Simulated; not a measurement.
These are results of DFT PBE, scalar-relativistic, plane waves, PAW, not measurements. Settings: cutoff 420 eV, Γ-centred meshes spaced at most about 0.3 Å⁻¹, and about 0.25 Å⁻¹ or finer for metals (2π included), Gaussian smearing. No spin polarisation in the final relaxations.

Temperature and zero-point effects are left out. All come from trial cells, and lower structures may exist.

Task: Which of these relaxed structures of HfNb₃F is the lowest in energy?
1.

```xyz
5
Lattice="3.4613 0.0000 0.0000 -1.7307 2.9976 0.0000 0.0000 0.0000 9.4769" Properties=species:S:1:pos:R:3 pbc="T T T"
Hf    0.0000    0.0000    0.0000
Nb    0.0000    1.9984    7.2519
Nb    0.0000    1.9984    2.2250
Nb    0.0000    1.9984    4.7384
F     0.0000    0.0000    4.7384
```

2.

```xyz
5
Lattice="4.4572 0.0000 0.0000 0.0000 4.4572 0.0000 0.0000 0.0000 6.3277" Properties=species:S:1:pos:R:3 pbc="T T T"
Hf    2.2286    2.2286    3.4539
Nb    2.2286    2.2286    0.3264
Nb    2.2286    0.0000    1.7750
Nb    0.0000    2.2286    1.7750
F     0.0000    0.0000    1.6828
```

3.

```xyz
5
Lattice="2.6958 -5.3521 0.0000 2.6958 5.3521 0.0000 0.0000 0.0000 3.9743" Properties=species:S:1:pos:R:3 pbc="T T T"
Hf    0.0000    0.0000    1.9872
Nb    2.6958   -2.6566    1.9872
Nb    2.6958    2.6566    1.9872
Nb    2.6958    0.0000    1.9872
F     2.6958    0.0000    0.0000
```

4.

```xyz
5
Lattice="4.4123 0.0000 0.0000 0.0000 4.4123 0.0000 0.0000 0.0000 4.4123" Properties=species:S:1:pos:R:3 pbc="T T T"
Hf    0.0000    0.0000    0.0000
Nb    0.0000    2.2061    2.2061
Nb    2.2061    0.0000    2.2061
Nb    2.2061    2.2061    0.0000
F     2.2061    2.2061    2.2061
```

Result: 4. It has the antiperovskite type, space group Pm-3m (No. 221); the next, 1, with space group P-6m2 (No. 187), lies 0.37 eV/atom higher. Counting Hf or Nb atoms around F (for each partner element, those within 1.25 times its shortest distance or 1.15 times the sum of covalent radii, where it is the nearest in units of that sum or under 1.3), the lowest has F 6 and the next has F 3.

Spin–orbit coupling, which can matter for Hf, is left out. A magnetic state wasn't ruled out in cells without spin, among them Pm-3m, P-6m2, P4mm, Cmmm. Cells relaxed within their symmetry can be saddle points. Some types were kept out of the candidates beforehand, so the set may lack a known form.

Time and hardware: 4 of the runs behind this (PBE cell relaxation; inputs of 5 atoms) took 31 s to 3 min of wall time each, on one thread of Intel Xeon Platinum 8259CL (Skylake/Cascade Lake). Launch command: `dft run input.yaml --threads 1 --pin off --max-ram 2560MiB --backend cpu --events-out ev --progress --plain --runs-dir out`. The hosts were shared, so the times are rough. The program was a development build.
